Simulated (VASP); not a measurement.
Input of a VASP 6.6.1 run:

The input INCAR:

```
  PREC = Accurate
  ENCUT = 520
  EDIFF = 1E-6
  ISMEAR = 0
  SIGMA = 0.0191
  LREAL = F
  LASPH = T
  NELM = 100
  ALGO = Fast
  ISIF = 2
  LWAVE = F
  LCHARG = T
  GGA = PE
  LELF = T
  LVHAR = T
  NBANDS = 11
```

Contents of KPOINTS:

```
regular mesh
0
Gamma
  8 8 8
```

The input POSCAR:

```
HCl
1.0
    0.0000000000      2.7739040000      2.7739040000
    2.7739040000      0.0000000000      2.7739040000
    2.7739040000      2.7739040000      0.0000000000
H Cl
1 1
Direct
    0.0000000000      0.0000000000      0.0000000000
    0.5000000000      0.5000000000      0.5000000000
```

Potentials or basis: VASP PAW PBE potentials, release 64 (H, Cl).

Command:

```bash
$ cat potpaw_PBE.64/H/POTCAR potpaw_PBE.64/Cl/POTCAR > POTCAR
$ mpirun -np 1 vasp_std > vasp.out
```

What does it give for the band gap on the k mesh?

None (metal or under the smearing width).

What does it give for the pressure?

-8.7 GPa.

Run time: the PBE single point behind this (2 atoms in its input) took 8.2 s of wall time on one MPI rank of Intel Xeon 6975P-C (Granite Rapids). The host was shared with other jobs, which can slow a run.
